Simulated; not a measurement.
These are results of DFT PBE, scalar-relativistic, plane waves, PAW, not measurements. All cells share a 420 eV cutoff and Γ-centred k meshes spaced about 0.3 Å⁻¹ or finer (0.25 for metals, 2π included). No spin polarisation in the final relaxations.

These are static total energies at zero pressure. All come from trial cells, and lower structures may exist.

Question: These unrelaxed guesses for Mg₂O are each relaxed within their symmetry. Order them by the energy at which they end, lowest first.
A.

```
Mg O
1.0
     1.55000    0.89489    4.93333
    -1.55000    0.89489    4.93333
     0.00000   -1.78979    4.93333
Mg O
2 1
Cartesian
  0.0000 0.0000 11.0556
  0.0000 0.0000 3.7444
  0.0000 0.0000 0.0000
```

B.

```
Mg O
1.0
     3.10000    0.00000    0.00000
    -1.55000    2.68468    0.00000
     0.00000    0.00000    9.88000
Mg O
4 2
Cartesian
  0.0000 0.0000 0.0000
  0.0000 1.7898 7.4594
  1.5500 0.8949 2.4206
  0.0000 0.0000 4.9400
  0.0000 1.7898 1.2054
  1.5500 0.8949 8.6746
```

C.

```
Mg O
1.0
     3.10000    0.00000    0.00000
    -1.55000    2.68468    0.00000
     0.00000    0.00000    4.94000
Mg O
2 1
Cartesian
  0.0000 1.7898 1.1856
  1.5500 0.8949 3.7544
  0.0000 0.0000 0.0000
```

D.

```
Mg O
1.0
     3.05000    0.00000    0.00000
     0.00000    3.05000    0.00000
     0.00000    0.00000    8.84000
Mg O
4 2
Direct
  0.50000 0.00000 0.12000
  0.00000 0.50000 0.88000
  0.00000 0.50000 0.38000
  0.50000 0.00000 0.62000
  0.50000 0.00000 0.88000
  0.00000 0.50000 0.12000
```

Answer: B (ends in P-3m1, 0 meV/atom), D (ends in P4/nmm, 49 meV/atom), C (ends in P-3m1, anti-cadmium iodide type, 72 meV/atom), A (ends in R-3m, anti-cadmium chloride type, 87 meV/atom).

For metals, differences of a few meV/atom aren't resolved. Cells relaxed within their symmetry can be saddle points. Some types were kept out of the candidates beforehand, so the set may lack a known form.

Cost: 8 of the runs behind this (PBE cell relaxation; inputs of 3 to 6 atoms) took 17 s to 1.9 min of wall time each (median 39 s), on one thread of Intel Xeon at 2.5 GHz (Skylake/Cascade Lake). Launch command: `dft run input.yaml --threads 1 --pin off --max-ram 2560MiB --backend cpu --events-out ev --progress --plain --runs-dir out`. The hosts were shared with other jobs. The program was a development build.
